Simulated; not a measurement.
# RbTlS, before and after

A trial structure of RbTlS was built thus: random cell by space group and Wyckoff sites (R3m, No. 160). The dimensions are guesses.

start.cif

```cif
data_structure
_symmetry_space_group_name_H-M 'P 1'
_symmetry_Int_Tables_number 1
_cell_length_a 5.2639
_cell_length_b 5.2639
_cell_length_c 5.2639
_cell_angle_alpha 67.748
_cell_angle_beta 67.748
_cell_angle_gamma 67.748
_cell_volume 120.14
loop_
_atom_site_label
_atom_site_type_symbol
_atom_site_fract_x
_atom_site_fract_y
_atom_site_fract_z
_atom_site_occupancy
Rb1 Rb 0.92477 0.92477 0.92477 1
Tl1 Tl 0.35870 0.35870 0.35870 1
S1 S 0.53856 0.53856 0.53856 1
```

These are results of DFT PBE, scalar-relativistic, plane waves, PAW, not measurements. Cutoff 420 eV, Gaussian smearing, Γ-centred meshes. Cell and atoms relax first on a coarse mesh, the cell is then made exact in the group found at 0.06 to 0.08 Å, and last on a converged mesh; the steps can't lower the symmetry of their start. No spin polarisation.

end.cif

```cif
data_structure
_symmetry_space_group_name_H-M 'P 1'
_symmetry_Int_Tables_number 1
_cell_length_a 5.0562
_cell_length_b 5.0562
_cell_length_c 5.0562
_cell_angle_alpha 70.633
_cell_angle_beta 70.633
_cell_angle_gamma 70.633
_cell_volume 111.43
loop_
_atom_site_label
_atom_site_type_symbol
_atom_site_fract_x
_atom_site_fract_y
_atom_site_fract_z
_atom_site_occupancy
Rb1 Rb 0.87944 0.87944 0.87944 1
Tl1 Tl 0.34785 0.34785 0.34785 1
S1 S 0.59474 0.59474 0.59474 1
```

The symmetry stays R3m (No. 160). The volume per atom shrinks by 7.3 %, from 40.0 to 37.1 Å³. The shortest distance goes from 2.17 Å (Tl–S) to 2.79 Å (Tl–S).

- Volume per atom: 37.14 Å³
- Density: 4.80 g/cm³
- Energy over the elements: −0.642 eV/atom
- Gap on the 6×6×6 mesh of the 3-atom cell: 1.79 eV

The zero of energy is the elements' standard structures at the same level; no fitted shifts are applied.

The last run used Gaussian smearing of 0.02 eV. These runs have no spin–orbit coupling, which can matter for Tl. Kohn–Sham gaps at this level usually fall short of measured ones. The missing spin–orbit coupling can work the other way here. The reference form of S is held partly by dispersion forces, which this level lacks. A later test with randomly moved atoms led to a structure 66 meV/atom lower, so this end is a saddle point or a shallow minimum. Another cell of the same search, in R3m, lies 66 meV/atom lower, so this cell isn't the stable form at this level.

Cost: 3 of the runs behind this (PBE cell relaxation; inputs of 3 atoms) needed 16 to 48 s of wall time each, on one thread of Intel Xeon Platinum 8259CL (Skylake/Cascade Lake). Launch command: `dft run input.yaml --threads 1 --pin off --max-ram 2560MiB --backend cpu --events-out ev --progress --plain --runs-dir out`. The hosts were shared with other jobs. The program was a development build.
